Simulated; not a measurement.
**Mg5NiS6 (P-3m1) at 3 levels of theory**

One geometry, relaxed with PBE; plane waves with PAW potentials, scalar-relativistic. Collinear spin, ending at 2.0 μB a primitive cell. Gaps are the least over mesh and band path; pressure is positive in compression.

Space group P-3m1 (No. 164). a = 3.663 Å, b = 3.663 Å, c = 17.795 Å, α = 90.00°, β = 90.00°, γ = 120.00°
```json
{"atom": "Mg", "site": "2d", "symmetry": "3m.", "x": "0.3333", "y": "0.6667", "z": "0.8409"}
{"atom": "Mg", "site": "2d", "symmetry": "3m.", "x": "0.6667", "y": "0.3333", "z": "0.6705"}
{"atom": "Mg", "site": "1b", "symmetry": "-3m.", "x": "0.0000", "y": "0.0000", "z": "0.5000"}
{"atom": "Ni", "site": "1a", "symmetry": "-3m.", "x": "0.0000", "y": "0.0000", "z": "0.0000"}
{"atom": "S", "site": "2d", "symmetry": "3m.", "x": "0.6667", "y": "0.3333", "z": "0.9274"}
{"atom": "S", "site": "2c", "symmetry": "3m.", "x": "0.0000", "y": "0.0000", "z": "0.7557"}
{"atom": "S", "site": "2d", "symmetry": "3m.", "x": "0.3333", "y": "0.6667", "z": "0.5852"}
```

| level | cutoff (eV) | k mesh | gap (eV) | pressure (GPa) | largest moment (μB) |
| --- | --- | --- | --- | --- | --- |
| PBE | 420 | 12×12×2 | 0.32 | 0.0 | 1.32 |

What comes out on the same cell with r2SCAN, PBEsol?

```tsv
level	cutoff (eV)	k mesh	gap (eV)	pressure (GPa)	largest moment (μB)
r2SCAN	500	12×12×2	1.27	-0.9	1.47
PBEsol	420	12×12×2	0.18	-2.6	1.29
```

The state reached may not be the lowest one. Moments started parallel, and an antiferromagnetic order may lie lower.

The structure comes from a generated guess; another structure or a mixture of phases may lie lower.

Time and hardware: 4 of the runs behind this (inputs of 12 atoms) took 86 s to 4.6 min of wall time each, on 4 threads of Intel Xeon at 2.5 GHz (Skylake/Cascade Lake). For example: PBE cell relaxation, 86 s; PBEsol single point, 2.5 min; r2SCAN single point, 4.6 min. Launch command: `dft run input.yaml --threads 4 --pin off --max-ram 8192MiB --backend cpu --events-out ev --progress --plain --runs-dir out`. Each time covers all that its run computed. The hosts were shared, and the program was a development build.
